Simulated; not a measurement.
A crystal relaxed with r2SCAN has space group P6_3/mmc (No. 194) and a = 3.668 Å, c = 7.408 Å.

```tsv
atom	site	x	y	z
Be	2c	0.3333	0.6667	0.2500
Xx	2d	0.6667	0.3333	0.2500
```

The r2SCAN gap is indirect, 3.90 eV (K–Γ (0.30 of the way from K) to L–M (0.40 of the way from L)), below the direct gap of 4.14 eV at L–M (0.50 of the way from L). The HSE06 gap is indirect, 4.31 eV (K–Γ (0.30 of the way from K) to L–M (0.40 of the way from L)), below the direct gap of 4.57 eV at L–M (0.50 of the way from L). PBE gives an indirect gap of 3.36 eV, from K–Γ (0.30 of the way from K) to L–M (0.40 of the way from L); the least direct gap is 3.60 eV at L–M (0.50 of the way from L). Meshes: r2SCAN 12×12×4, HSE06 6×6×2, PBE 12×12×4. r2SCAN's ε∞ is 4.9 along x and y, 3.8 along z.

Task: Which element is Xx?
A. Te
B. O
C. S
D. Se

Result: D. Xx is Se: BeSe in the h-MgO structure (it has left that coordination). Be is surrounded by 3 Se at 2.12 Å; Se is surrounded by 3 Be at 2.12 Å.

All values are calculated for a non-magnetic cell, which may be hypothetical.

Spin-orbit coupling is left out.

Where an edge lies off the special points, it is a point of the mesh or the k point where a search put PBE's edge or least direct gap, reused for the other functionals, whose own edges may lie a little apart; PBE's own value is read along its path and can be a few hundredths of an eV high.

The meshes of the hybrids are coarse, so their gaps aren't converged to the digits shown.

Cost: 8 timed runs behind this (inputs of 4 atoms) needed 10 s to 6.8 min of wall time each (median 2.7 min), on 2 threads (processor not recorded). For example: PBE band structure, 25 s; r2SCAN single point, 35 s; r2SCAN relaxation, 1.8 min; PBE relaxation, 3.6 min; HSE06 single point, 6.8 min. This isn't a like-for-like benchmark. The program was a development build.
